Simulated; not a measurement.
# LaPtSi3 (I4mm): equation of state

The task here is to estimate one member of a computed series from the others.

Method: DFT PBE, scalar-relativistic, plane waves, PAW.

## The starting structure

It takes space group I4mm (No. 107, tetragonal). The conventional cell has a = 4.373 Å, b = 4.373 Å, c = 9.693 Å, α = 90.00°, β = 90.00°, γ = 90.00°. Around La (site symmetry 4mm) lie 12 Si at 3.18 to 3.35 Å and 5 Pt at 3.39 to 3.42 Å. Si (site symmetry 2mm) has 2 Pt at 2.44 Å and 2 Si at 2.55 Å and 4 La at 3.18 to 3.35 Å as nearest neighbours. Si (site symmetry 4mm) is surrounded by 1 Pt at 2.44 Å and 4 Si at 2.55 Å and 4 La at 3.25 Å. Around Pt (site symmetry 4mm) lie 5 Si at 2.44 Å.

Coordinates:

```
La Si Pt
1.0
    -2.18672    2.18672    4.84649
     2.18672   -2.18672    4.84649
     2.18672    2.18672   -4.84649
La Si Pt
1 3 1
Direct
  0.60161 0.60161 0.00000
  0.86361 0.36361 0.50000
  0.36361 0.86361 0.50000
  0.99980 0.99980 0.00000
  0.25147 0.25147 0.00000
```

An earlier run at PBE left this cell at 18.540 Å³/atom and 0.01 GPa (14×14×14 mesh).

Volume factors to run: 0.980, 1.020, 0.960, 1.040.

The first run:

input.yaml

```yaml
crystal:
  lattice:
    - [-2.1720396556, 2.1720396556, 4.8139659404]
    - [2.1720396556, -2.1720396556, 4.8139659404]
    - [2.1720396556, 2.1720396556, -4.8139659404]
  atoms:
    - { symbol: La, position: [0.6016097562, 0.6016097562, 0.0] }
    - { symbol: Si, position: [0.8636067206, 0.3636067206, 0.5] }
    - { symbol: Si, position: [0.3636067206, 0.8636067206, 0.5] }
    - { symbol: Si, position: [-0.0001995221, -0.0001995221, 0.0] }
    - { symbol: Pt, position: [0.2514743148, 0.2514743148, 0.0] }
basis:
  ecutwfc: 420
  ecutrho_ratio: 4
kpoints:
  mp_grid: { grid: [14, 14, 14] }
hamiltonian:
  xc: pbe
scf:
  occupations: { method: gaussian, width: 0.05 }
output:
  forces: true
  stress: true
  eigenvalues: true
relax:
  f_tol: 0.01
  max_steps: 40
  cell: { stress_tol: 0.1, fix: [volume] }
```

Started as:

```console
> dft run input.yaml --threads 2 --pin off --max-ram 5120MiB --backend cpu --events-out ev --progress --plain --runs-dir out
```

Among the steps run: Volume × 0.980; Volume × 1.020; Scaling the volume by 0.960; Volume × 1.040.

One of the session's tables, all rows but one given; the rest of the session is left out.

It belongs to the step «The fit». 

| volume (Å³/atom) | energy (meV/atom) | pressure (GPa) |
| --- | --- | --- |
| 17.798 | 11.68 | 5.22 |
| 18.169 | ? | ? |
| 18.540 | 0.00 | 0.01 |
| 18.910 | 2.55 | -2.19 |
| 19.281 | 9.92 | -4.16 |

**Question.** Estimate the row for volume (Å³/atom) = 18.169.

Worked estimate for «energy (meV/atom)». A straight line through the neighbours (17.798, 11.68) and (18.540, 0.00) gives 11.68 + (0.00 − 11.68) × (18.169 − 17.798) / (18.540 − 17.798) = 5.84; a parabola fitted to 3 rows on both sides gives 3.04.

The run gave: energy (meV/atom): 2.84; pressure (GPa): 2.47. In «energy (meV/atom)» the line misses by +3.00 and the parabola by +0.20.

Wall times with 5 atoms in the input, where recorded: PBE fixed-volume relaxation (4 runs), 82 to 97 s each; PBE single point, 94 s. They ran on 2 threads of Intel Xeon 6975P-C (Granite Rapids). The times give a sense of scale, and aren't a controlled comparison. The hosts were shared with other jobs. The program was a development build.
